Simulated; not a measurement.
Cs₂ZrSiAg₂Te₃: reading a single point

```
CELL_PARAMETERS angstrom
6.22906 -0.05557 -0.02863
3.17927 -7.30737 -0.01555
0.02867 -0.00106 -6.31507
ATOMIC_POSITIONS crystal
Zr 0.98469 0.98476 0.00517
Si 0.11011 0.20058 0.21866
Te 0.87715 0.78179 0.26628
Te 0.36261 0.76253 0.78543
Te 0.62158 0.21577 0.72243
Ag 0.00238 0.96157 0.53281
Ag 0.47643 0.00603 0.00313
Cs 0.54687 0.49350 0.25699
Cs 0.98182 0.50474 0.70955
```

Single point with r2SCAN, no spin polarisation. Cutoff 500 eV, PAW datasets, 3×3×3 (shifted by 0, 0.5, 0.5 steps) k mesh, fermi-dirac filling (width 0.1 eV).

**Stress.** The pressure is 5.8 GPa (compression positive), so with the atoms held at these fractions the cell would first expand; the forces are large, so a full relaxation may end otherwise. The principal stresses 4.1, 6.3, 6.9 GPa differ, so its shape would change too.
**Electronic structure.** It is a metal, with about 7.7 states/eV a cell as the mean within 0.25 eV of the Fermi level, mostly Si p (47 %), Te p (23 %) and Zr d (15 %).
**Charges.** Bader charges in e: Cs +0.72, Zr +1.48, Si -0.57, Ag -0.12 to -0.08, Te -0.72. In the mean Zr gives up most and Te takes most.
**Forces.** The largest is on Te3: 2.56 eV/Å, components (-2.00, 1.58, 0.26). It makes 144° with the line to a nearest neighbour, Ag6 at 2.54 Å, pointing away from it.
**Contacts.** Te–Ag at 2.54 Å: least valence density 0.50 e/Å³ and ELF 0.37 there. Zr–Te at 2.57 Å: least valence density 0.55 e/Å³ and ELF 0.42 there. Zr–Si at 2.55 Å is left out, since its least density falls inside a PAW sphere. Si–Ag at 2.56 Å is left out, since its least density falls inside a PAW sphere. Both are smooth PAW fields, read partly inside the augmentation spheres.
**Formation energy.** -0.36 eV an atom against the elements' usual phases (free molecules for gases, crystals otherwise, with no correction for O₂ or N₂), so it is bound against them; other compounds may still compete. Relaxing would lower it.

Origin: a cell with a point defect, so it need not be a known compound. Caveats: the k mesh is coarse if the cell is a metal; atoms or cell far from equilibrium.

Timing: the run behind this (9 atoms in its input) took 2 min of wall time on 2 threads (processor not recorded). The program was a development build.
